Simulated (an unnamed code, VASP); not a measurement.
One calculation of Co, two programs

```
Co
1.0
     0.00000    2.46263    2.46263
     2.46263    0.00000    2.46263
     2.46263    2.46263    0.00000
Co
2
Direct
  0.12500 0.12500 0.12500
  0.87500 0.87500 0.87500
```

Alike in both runs: functional PBE; k mesh 11 × 11 × 11; occupations fermi-dirac, width 0.1 eV; no spin polarisation.

The unnamed code relaxed the structure, and its values are those at the end. VASP's run is a single point on that final structure, the one shown.

|  | VASP | unnamed code |
| --- | --- | --- |
| version | VASP 6.6.1 | unnamed code |
| potentials or method | VASP PAW PBE potentials, release 64 (Co) | plane waves (420 eV) with PAW, scalar-relativistic |
| plane-wave cutoff (eV) | 520 | 420 |
| valence electrons in the cell | 18 | 34 |

The unnamed code gave:

| Quantity | Value |
| --- | --- |
| pressure (GPa) | 0.0 |

Task: Which values does VASP return?

Result: Pressure (GPa): -0.9.

The functional is the same, so the differences come from potentials, cutoffs and numerics. The two sets of potentials don't hold the same shells in valence.

Caveats: the run has no spin polarisation. Spin polarisation is off, so any magnetic state and its effect on volume and gap are missing.

Time and hardware:

|  | unnamed code | VASP |
| --- | --- | --- |
| wall time | 10 s | not given |
| run on | 1 thread | 1 core |
| processor | Intel Xeon Platinum 8259CL (Skylake/Cascade Lake) | Intel Xeon 6975P-C |
| launch command | `dft run input.yaml --threads 1 --pin off --max-ram 3584MiB --backend cpu --events-out ev --progress --plain --runs-dir out` | `mpirun -np 1 vasp_std > vasp.out` |

Each run was timed once on a host shared with other jobs, which can slow it. The unnamed code's time covers its whole relaxation, of 4 steps. The unnamed code was a development build.
